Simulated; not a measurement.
## Bi2S3 (P-3m1) at 4 levels of theory

One geometry, relaxed with PBE; plane waves with PAW potentials, scalar-relativistic unless the row names spin-orbit coupling. No spin polarisation but for the spin–orbit row. Gaps are the least over mesh and band path; pressure is positive in compression, and isn't given for hybrids.

```cif
data_structure
_symmetry_space_group_name_H-M 'P-3m1'
_symmetry_Int_Tables_number 164
_cell_length_a 4.0558
_cell_length_b 4.0558
_cell_length_c 10.4018
_cell_angle_alpha 90.000
_cell_angle_beta 90.000
_cell_angle_gamma 120.000
_cell_volume 148.18
loop_
_atom_site_label
_atom_site_type_symbol
_atom_site_symmetry_multiplicity
_atom_site_Wyckoff_symbol
_atom_site_fract_x
_atom_site_fract_y
_atom_site_fract_z
_atom_site_occupancy
Bi1 Bi 2 d 0.33333 0.66667 0.18063 1
S1 S 2 d 0.33333 0.66667 0.68138 1
S2 S 1 a 0.00000 0.00000 0.00000 1
```

```tsv
level	cutoff (eV)	k mesh	gap (eV)	pressure (GPa)
PBE	420	12×12×4	1.06	0.0
r2SCAN	500	12×12×4	1.36	-1.1
HSE06	420	6×6×2	1.69	-
PBE with spin-orbit coupling	420	12×12×4	0.57	0.4
```

Spin-orbit coupling matters for the bands of heavy elements and enters only rows that name it. The cell holds layers, chains or molecules and no dispersion correction was added, so their binding is poorly described.

It was reached by relaxing an invented guess, and it needn't be the stable form of this composition.

Wall times with 5 atoms in the input, where recorded: PBE cell relaxation (2 runs), 31 s to 2.5 min each; PBE single point, 1.8 min; r2SCAN single point, 3 min; PBE single point with spin-orbit coupling, 4.6 min; HSE06 single point, 21 min. They ran on one thread of Arm Neoverse V1. Each time covers all that its run computed. The hosts were shared, so the times are rough. The program was a development build.
